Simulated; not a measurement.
TlSbSe2, ordered on the rocksalt lattice (R-3m) with 4 atoms a cell was relaxed with 5 functionals in a plane-wave code, cell and atoms free, the symmetry of the start kept (meshes: PBE 8×8×8, r2SCAN 6×6×6, PBEsol 6×6×6, LDA 6×6×6, HSE06 4×4×4). The calculation is spin-unpolarised, and the structure need not be a phase that has been made.

The r2SCAN result:
Space group R-3m:H (No. 166). a = 4.191 Å, b = 4.191 Å, c = 22.718 Å, α = 90.00°, β = 90.00°, γ = 120.00°

| atom | site | symmetry | x | y | z |
| --- | --- | --- | --- | --- | --- |
| Tl | 3a | -3m | 0.0000 | 0.0000 | 0.0000 |
| Sb | 3b | -3m | 0.6667 | 0.3333 | 0.8333 |
| Se | 6c | 3m | 0.3333 | 0.6667 | 0.9039 |

The symmetry is R-3m (No. 166, trigonal); conventional cell a = 4.191 Å, c = 22.718 Å, 28.80 Å³ an atom. Tl has 6 Se at 3.26 Å; Sb has 6 Se at 2.90 Å; Se has 3 Sb at 2.90 Å and 3 Tl at 3.26 Å.

Question: What lattice does PBE give?

Answer: a = 4.229 Å, c = 22.808 Å; the volume differs by +2.2 % from r2SCAN's. Tl is surrounded by 6 Se at 3.28 Å; Sb is surrounded by 6 Se at 2.92 Å; Se is surrounded by 3 Sb at 2.92 Å and 3 Tl at 3.28 Å.

Question: What lattice does LDA give?

Answer: a = 4.120 Å, c = 21.562 Å; the volume differs by -8.3 % from r2SCAN's. Around Tl lie 6 Se at 3.11 Å; around Sb lie 6 Se at 2.87 Å; around Se lie 3 Sb at 2.87 Å and 3 Tl at 3.11 Å.

Question: Held at the r2SCAN cell, what mean stress does LDA find, and does its sign point to its own minimum?

Answer: Yes. LDA -3.19 GPa, and its relaxed volume is -8.3 % from r2SCAN's. Compression counts positive, so a positive stress asks for a larger cell.

Wall time of the runs with 4 atoms in the input: LDA single point, 6.7 s; PBE band structure, 8.4 s; PBEsol relaxation, 17 s; LDA relaxation, 18 s; r2SCAN relaxation, 41 s; PBE relaxation, 53 s; HSE06 relaxation, 3 min. They ran on 2 threads of Arm Neoverse V2. The times give a sense of scale, and aren't a controlled comparison. The hosts were shared with other jobs. The program was a development build.
